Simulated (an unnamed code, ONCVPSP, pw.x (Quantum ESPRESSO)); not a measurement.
hydrogen (H): does the ONCV potential hold in the solid?

ONCVPSP 4.0.1.1 (patched build) input, shortened (lines: element, Z, core and valence counts, functional; n l f; lmax; l rc ep ncon nbas qcut; lloc lpopt rc5 dvloc0; l nproj debl; icmod fcfact rcfact), PBEsol, scalar-relativistic:

```
  H 1.00    0    1  -116133      upf
    1    0    1.00
    1
    0    1.05    0.00    3    8    5.80
    1    1.15    0.43    4    7    6.20
    4    5    0.75    4.00
    0    1    2.20
    1    2    1.30
    0    0.00    0.00
```

Atomic tests: cutoffs needed: 14 Ha and 37 Ha (the cutoffs (Ha) at which the residual kinetic energy of the hardest occupied pseudo-wave falls to 1 and 0.1 mHa per electron); ghost test: no bound ghost flagged; no localised positive-energy state flagged.

Crystal test: fcc H in pw.x 7.5, no spin, 18³ k-points, Fermi–Dirac smearing 0.01 Ry, cutoffs 85/340 Ry. The reference is all-electron LAPW (unnamed code) with the same functional, mesh and smearing; V0 and B0 come from Birch–Murnaghan fits to the pressures at five volumes. Errors are pseudo minus all-electron; Δ is the rms difference of the E(V) curves that follow from these fits, minima aligned, over ±6 % about the mean V0. Mesh and smearing are coarse, so the numbers serve the comparison and aren't converged zero-temperature values; the lattice is a test structure that the element need not adopt.

```csv
V (Å³/atom),P all-electron (GPa),P pseudo (GPa)
2.771,6.23,4.86
2.844,2.90,1.60
2.917,-0.10,-1.33
2.990,-2.80,-3.96
3.063,-5.23,-6.33
```

All-electron: a0 = 2.267 Å (V0 = 2.91 Å³/atom), B0 = 114.1 GPa.

Pseudopotential: mean pressure error (GPa): -1.23; a0 (Å): 2.259; a0 error (%): -0.36; B0 error (%): +1.1; Δ (meV/atom): 0.8.

**Question.** At the middle volume, how do free energy and pressure move when the wave cutoff is lowered (ecutrho kept at four times it)?

**Answer.**

```
cutoff (Ry)  shift of F (meV/atom)  shift of P (GPa)
         38                   +3.0             -0.54
         51                   +1.8             +0.04
         68                   +0.7             -0.15
```

Input at the middle volume:

```
&control
  calculation='scf', prefix='x', pseudo_dir='./', outdir='./tmp', tstress=.true., disk_io='none'
/
&system
  ibrav=0, nat=1, ntyp=1, ecutwfc=85, ecutrho=340, nbnd=7,
  occupations='smearing', smearing='fd', degauss=0.01
/
&electrons
  conv_thr=1e-09, mixing_beta=0.4, electron_maxstep=70
/
ATOMIC_SPECIES
H 1.0 H.UPF
CELL_PARAMETERS angstrom
  0.00000000 1.13405855 1.13405855
  1.13405855 0.00000000 1.13405855
  1.13405855 1.13405855 0.00000000
ATOMIC_POSITIONS crystal
H 0.0000 0.0000 0.0000
K_POINTS automatic
18 18 18 0 0 0
```

```bash
pw.x < H.scf.in > H.scf.out
```

Lines of the output:

```
Message from routine setup:
     using ibrav=0 with symmetry is DISCOURAGED, use correct ibrav instead
     lattice parameter (alat)  =       3.0307  a.u.
     unit-cell volume          =      19.6849 (a.u.)^3
     number of electrons       =         1.00
     number of Kohn-Sham states=            7
     kinetic-energy cutoff     =      85.0000  Ry
     charge density cutoff     =     340.0000  Ry
     scf convergence threshold =      1.0E-09
     Exchange-correlation= PBESOL
     number of k points=   195  Fermi-Dirac smearing, width (Ry)=  0.0100
     iteration #  1     ecut=    85.00 Ry     beta= 0.40
     total energy              =      -1.07243458 Ry
     estimated scf accuracy    <       0.00000717 Ry
     iteration #  2     ecut=    85.00 Ry     beta= 0.40
     total energy              =      -1.07243647 Ry
     estimated scf accuracy    <       0.00000264 Ry
     iteration #  3     ecut=    85.00 Ry     beta= 0.40
     the Fermi energy is     4.0125 ev
!    total energy              =      -1.07243649 Ry
     estimated scf accuracy    <          6.8E-11 Ry
     smearing contrib. (-TS)   =      -0.00044582 Ry
     The total energy is F=E-TS. E is the sum of the following terms:
     one-electron contribution =       0.64474881 Ry
     hartree contribution      =       0.01626998 Ry
     xc contribution           =      -0.66330961 Ry
     ewald contribution        =      -1.06969985 Ry
     convergence has been achieved in   3 iterations
          total   stress  (Ry/bohr**3)                   (kbar)     P=      -13.29
     Message from routine punch:
     Nothing written, as per user request (disk_io='none')
```

The run at the middle volume (195 k-points, 3 iterations) took about 4.5 s on one core of a shared host (Neoverse-N1, 64 threads, 124 GiB, load 56).
